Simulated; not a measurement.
This Mg2Zn3Te5 structure is the end of a relaxation. The cell was found from a structure generator's guess, not taken from experiment.

Method: DFT PBE, scalar-relativistic, plane waves, PAW. Cutoff 420 eV, Γ-centred mesh, Gaussian smearing, no spin polarisation.

```cif
data_structure
_symmetry_space_group_name_H-M 'P 1'
_symmetry_Int_Tables_number 1
_cell_length_a 18.4835
_cell_length_b 18.4835
_cell_length_c 18.4835
_cell_angle_alpha 13.838
_cell_angle_beta 13.838
_cell_angle_gamma 13.838
_cell_volume 314.35
loop_
_atom_site_label
_atom_site_type_symbol
_atom_site_fract_x
_atom_site_fract_y
_atom_site_fract_z
_atom_site_occupancy
Mg1 Mg 0.60206 0.60206 0.60206 1
Mg2 Mg 0.19850 0.19850 0.19850 1
Zn1 Zn 0.00245 0.00245 0.00245 1
Zn2 Zn 0.79759 0.79759 0.79759 1
Zn3 Zn 0.39999 0.39999 0.39999 1
Te1 Te 0.65342 0.65342 0.65342 1
Te2 Te 0.24972 0.24972 0.24972 1
Te3 Te 0.84636 0.84636 0.84636 1
Te4 Te 0.44876 0.44876 0.44876 1
Te5 Te 0.05116 0.05116 0.05116 1
```

Energies over the elements count from the elements' standard structures at the same level, with no fitted energy shifts.

Question: Find its symmetry and describe it.

Answer: R3m (No. 160), with Mg and Zn ordered on zinc blende sites. Conventional cell: a = 4.453 Å, c = 54.911 Å. Mg on its first site has 4 Te at 2.77–2.82 Å; around Mg on its second site lie 4 Te at 2.77–2.81 Å; Zn on its first site is surrounded by 4 Te at 2.67–2.71 Å; Te on its first site has 3 Zn at 2.71 Å and 1 Mg at 2.82 Å; 6 more sites not described.

Question: What is its formation energy per atom?

Answer: −0.620 eV/atom. It lies below the elements, which doesn't yet make it stable against other compounds or structures.

Question: Is it a metal?

Answer: No, the gap on the 6×6×6 mesh is 1.27 eV.

The last run used a 6×6×6 mesh for its 10-atom cell and Gaussian smearing of 0.02 eV. Spin–orbit coupling, which can matter for Te, is left out. Kohn–Sham gaps at this level usually fall short of measured ones. The missing spin–orbit coupling can work the other way here. The reference form of Te is held partly by dispersion forces, which this level lacks. A later test with randomly moved atoms came back to the same energy, though modes that don't fit the test's cell weren't probed.

Wall time of the runs with 10 atoms in the input, where recorded: PBE single point, 19 s; PBE cell relaxation, 66 s. They ran on 4 threads of Arm Neoverse V2. Launch command: `dft run input.yaml --threads 4 --pin off --max-ram 8192MiB --backend cpu --events-out ev --progress --plain --runs-dir out`. The times give a sense of scale, and aren't a controlled comparison. The hosts were shared, and the program was a development build.
